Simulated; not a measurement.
**TlCrF4: rattling a relaxed structure**

The cell was found from a structure generator's guess, not taken from experiment.

Theory: DFT PBE, scalar-relativistic, plane waves, PAW. Plane waves to 420 eV, a k mesh through Γ of 6×6×8 on the computed 6-atom cell and Gaussian smearing (0.02 eV); collinear spin from starting moments 2.6 0.0 0.0 0.0 0.0 0.0 μB.

The cell below (6 atoms, space group Cmmm (No. 65)) is relaxed within its symmetry.

```yaml
crystal:
  lattice:
    - [4.08842, -4.15468, 0.00000]
    - [4.08842, 4.15468, 0.00000]
    - [0.00000, 0.00000, 3.14989]
  atoms:
    - { symbol: Cr, position: [0.50000, 0.50000, 0.50000] }
    - { symbol: Tl, position: [0.00000, 0.00000, 0.00000] }
    - { symbol: F, position: [0.27046, 0.27046, 0.50000] }
    - { symbol: F, position: [0.72954, 0.72954, 0.50000] }
    - { symbol: F, position: [0.35171, 0.64829, 0.00000] }
    - { symbol: F, position: [0.64829, 0.35171, 0.00000] }
```

For the test a repeat of it with 12 atoms (edges 3.15, 5.83, 11.66 Å) was strained at random (σ = 1.5 % a component), the atoms were moved at random (σ = 0.05 Å), and all was relaxed again on a coarse 4×2×1 mesh (in the run’s order of axes) with 0.10 eV smearing, with no symmetry imposed.

No dispersion correction is applied, so the spacing and binding between layers, chains or molecules are poorly described. Spin–orbit coupling, which can matter for Tl, is left out. No Hubbard U is applied to the 3d shell of Cr. The magnetic state reached may not be the lowest.

Task: What happens?

Result: It returns, within 1 meV/atom of the unmoved cell on that mesh and with the same symmetry when read at 0.1 Å (P-1 at 0.01 Å, so small strains and shifts remain). No instability shows in this cell; modes of other wave vectors, which need another repeat, aren't tested.

Wall-clock times, where recorded: PBE single point (12 atoms), 9.3 s; PBE cell relaxation (2 runs, 6 to 12 atoms), 70 to 92 s each. They ran on one thread of Intel Xeon 6975P-C (Granite Rapids). Launch command: `dft run input.yaml --threads 1 --pin off --max-ram 2560MiB --backend cpu --events-out ev --progress --plain --runs-dir out`. The times give a sense of scale, and aren't a controlled comparison. The hosts were shared, and the program was a development build.
